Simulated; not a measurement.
# CoO2: the cost of one run

Program: an electronic-structure code. Level of theory: DFT PBE+D3(BJ), scalar-relativistic, plane waves, PAW. These are calculated values, not measurements.

### Step 1. The structure to begin with

The structure is trigonal, space group P-3m1 (No. 164). The conventional cell has a = 2.610 Å, b = 2.610 Å, c = 19.214 Å, α = 90.00°, β = 90.00°, γ = 120.00°. Co (site symmetry -3m) has 6 O at 1.87 Å as nearest neighbours. O (site symmetry 3m) has 3 Co at 1.87 Å as nearest neighbours.

Coordinates:

```cif
data_structure
_symmetry_space_group_name_H-M 'P-3m1'
_symmetry_Int_Tables_number 164
_cell_length_a 2.6104
_cell_length_b 2.6104
_cell_length_c 19.2141
_cell_angle_alpha 90.000
_cell_angle_beta 90.000
_cell_angle_gamma 120.000
_cell_volume 113.39
loop_
_atom_site_label
_atom_site_type_symbol
_atom_site_symmetry_multiplicity
_atom_site_Wyckoff_symbol
_atom_site_fract_x
_atom_site_fract_y
_atom_site_fract_z
_atom_site_occupancy
Co1 Co 1 b 0.00000 0.00000 0.50000 1
O1 O 2 d 0.33333 0.66667 0.55762 1
```

Free-standing sheet.

### Step 2. Relaxing the sheet and its cell in the plane

The input, input.yaml:

```yaml
crystal:
  lattice:
    - [2.61043296, 0.0, 0.0]
    - [-1.30521648, 2.26070126, 0.0]
    - [0.0, 0.0, 19.2140674415]
  atoms:
    - { symbol: Co, position: [0.0, 0.0, 0.5], spin: 3.0 }
    - { symbol: O, position: [0.33333333, 0.66666667, 0.5576157924] }
    - { symbol: O, position: [0.66666667, 0.33333333, 0.4423842076] }
basis:
  ecutwfc: 420
  fft_grid_basis: typed
kpoints:
  mp_grid: { grid: [15, 15, 1] }
hamiltonian:
  xc: pbe
  dispersion: d3bj
scf:
  occupations: { method: gaussian, width: 0.05 }
output:
  forces: true
  eigenvalues: true
  populations: true
  stress: true
efield:
  axis: 3
  dipole_correction: true
  ramp_width: 0.04
magnetization:
  spin_polarized: true
relax:
  adjacent_minimum: "off"
  f_tol: 0.02
  max_steps: 60
  cell: { fix: [c, alpha, beta], stress_tol: 0.05 }
```

Command:

```console
> dft run input.yaml --threads 1 --pin off --max-ram 2211MiB --backend cpu --events-out ev --progress --plain --runs-dir out
```

**Question.** How long does this run take on 1 thread of Arm Neoverse V2, shared host, and how much memory does it need?

About 3.1 min, with a peak of 0.47 GiB.
